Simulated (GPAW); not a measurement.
GaF:

```
CELL_PARAMETERS angstrom
0.00000 2.57696 2.57696
2.57696 0.00000 2.57696
2.57696 2.57696 0.00000
ATOMIC_POSITIONS crystal
Ga 0.25000 0.25000 0.25000
F 0.00000 0.00000 0.00000
```

The cell was built by a generator and needn't be a form met in nature.

Program: GPAW 26.7.0. Alike in all runs: task single point; potentials or basis GPAW PAW data sets (gpaw-data 1.2.1), pw; no spin polarisation; cell as given; k mesh 3 × 3 × 3; cutoff (eV) 600; smearing fermi-dirac 0.05 eV; the mesh is coarse, so values aren't converged.

Task: Order these runs on this cell by their band gap on the k mesh, lowest first.
A. level PBEh(alpha); exact-exchange share 0.2
B. level PBEh(alpha); exact-exchange share 0.35
C. level PBEh(alpha); exact-exchange share 0.1
D. level PBEh(alpha); exact-exchange share 0.5
E. level PBE0; exact-exchange share 0.25

Result: C (3.24 eV), A (3.83 eV), E (4.13 eV), B (4.74 eV), D (5.65 eV).

Caveats: all runs use coarse meshes; exact exchange converges slowly with the k mesh, and this mesh is small; an odd mesh through Γ misses points on the zone boundary, where band edges often lie.

Wall time of the runs with 2 atoms in the input: PBE0 single point, 73 s; PBEh(alpha) single point (4 runs), 53 s to 1.7 min each. They ran on 4 MPI ranks of Arm Neoverse V2. This isn't a like-for-like benchmark. The hosts were shared with other jobs.
